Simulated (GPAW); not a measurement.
A calculation with GPAW 26.7.0 of NbC (cli, structure from a POSCAR):

Contents of POSCAR:

```
NbC
1.0
    2.7900500000      0.0000000000      0.0000000000
    0.0000000000      2.7900500000      0.0000000000
    0.0000000000      0.0000000000      2.7900500000
Nb C
1 1
Direct
    0.0000000000      0.0000000000      0.0000000000
    0.5000000000      0.5000000000      0.5000000000
```

Potentials or basis: GPAW PAW data sets (gpaw-data 1.2.1), pw.

Launch:

```bash
$ OMP_NUM_THREADS=1 gpaw run POSCAR -p 'mode=PW(800),xc=PBE,kpts={size:(10,10,10),gamma:True},occupations={name:fermi-dirac,width:0.05},nbands=19,convergence={density:1e-05,energy:1e-05},maxiter=150,txt=gpaw.txt' --properties efs -w gs.gpw
```

The cell was built by a generator and needn't be a form met in nature.

Question: Write the same calculation in another form: ASE script, structure typed inline.

Answer: As run:

run.py

```python
from ase import Atoms
from ase.dft.bandgap import bandgap
from ase.io import write
from ase.units import Bohr, GPa
from gpaw import GPAW, PW
from gpaw.elf import elf_from_dft_calculation

atoms = Atoms(['Nb', 'C'],
              cell=[[2.79005, 0.0, 0.0],
                    [0.0, 2.79005, 0.0],
                    [0.0, 0.0, 2.79005]],
              scaled_positions=[[0.0, 0.0, 0.0],
                                [0.5, 0.5, 0.5]],
              pbc=True)

calc = GPAW(mode=PW(800),
            xc='PBE',
            kpts={'size': (10, 10, 10), 'gamma': True},
            occupations={'name': 'fermi-dirac', 'width': 0.05},
            nbands=19,
            convergence={'density': 1e-05, 'energy': 1e-05},
            maxiter=150,
            txt='gpaw.txt')
atoms.calc = calc
energy = atoms.get_potential_energy()
forces = atoms.get_forces()
stress = atoms.get_stress()
calc.write('gs.gpw')
write('result.traj', atoms)
print(f'Energy: {energy:.6f} eV')
print('Forces (eV/A):')
print(forces.round(4))
print('Stress (GPa):', (stress / GPa).round(3))
print('Fermi level:', round(calc.get_fermi_level(), 4), 'eV')
print(f'Gap: {bandgap(calc)[0]:.4f} eV, direct: {bandgap(calc, direct=True)[0]:.4f} eV')

# fields on the real-space grid
write('density.cube', atoms, data=calc.get_pseudo_density() * Bohr**3)
write('potential.cube', atoms, data=calc.get_electrostatic_potential())
write('elf.cube', atoms, data=elf_from_dft_calculation(calc).data)
```

Potentials or basis: GPAW PAW data sets (gpaw-data 1.2.1), pw.

The run is started by

```console
$ OMP_NUM_THREADS=1 python run.py
```

Both were run:

|  | cli, structure from a POSCAR | ASE script, structure typed inline |
| --- | --- | --- |
| Pressure | -1.8 GPa | -1.8 GPa |
| Band gap on the k mesh | none (metal or under the smearing width) | none (metal or under the smearing width) |

Keys that steer only the numerical path or the files written may differ.

Run times: two timed runs behind this (PBE single point; inputs of 2 atoms) took 21 s of wall time each, on one thread of Arm Neoverse V1. The hosts were shared with other jobs.
